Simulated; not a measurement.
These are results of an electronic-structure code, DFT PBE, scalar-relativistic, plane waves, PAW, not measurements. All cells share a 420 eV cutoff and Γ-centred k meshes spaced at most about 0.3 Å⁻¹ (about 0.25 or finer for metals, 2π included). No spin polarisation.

These are static total energies at zero pressure.

Compare these two cells of Ti2As2S, each relaxed at this level.

A. Space group P-3m1 (No. 164), trigonal, a = 3.551 Å, c = 8.359 Å. Ti is surrounded by 3 S at 2.49 Å and 3 As at 2.58 Å; As has 1 As at 2.42 Å, 3 Ti at 2.58 Å and 1 S at 2.97 Å; around S lie 6 Ti at 2.49 Å and 2 As at 2.97 Å.

B. Space group P6_3/mmc (No. 194), hexagonal, a = 3.497 Å, c = 18.319 Å. Ti is surrounded by 3 As at 2.52 Å and 3 S at 2.56 Å; As has 3 Ti at 2.52 Å; around S lie 6 Ti at 2.56 Å.

Task: Which form is favoured at zero pressure, and by what margin per atom?

Result: A is lower, by 51 meV/atom. A has space group P-3m1 (No. 164), 18.3 Å³/atom and no gap on its mesh; B has space group P6_3/mmc (No. 194), 19.4 Å³/atom and no gap. A holds As–As pairs (shortest 2.42 Å); in B the shortest As–As distance is 3.50 Å. Both come from invented guesses.

No dispersion correction is applied, so the spacing and binding between layers, chains or molecules are poorly described (P6_3/mmc), and this can change margins and order among such cells. Cells relaxed within their symmetry can be saddle points.
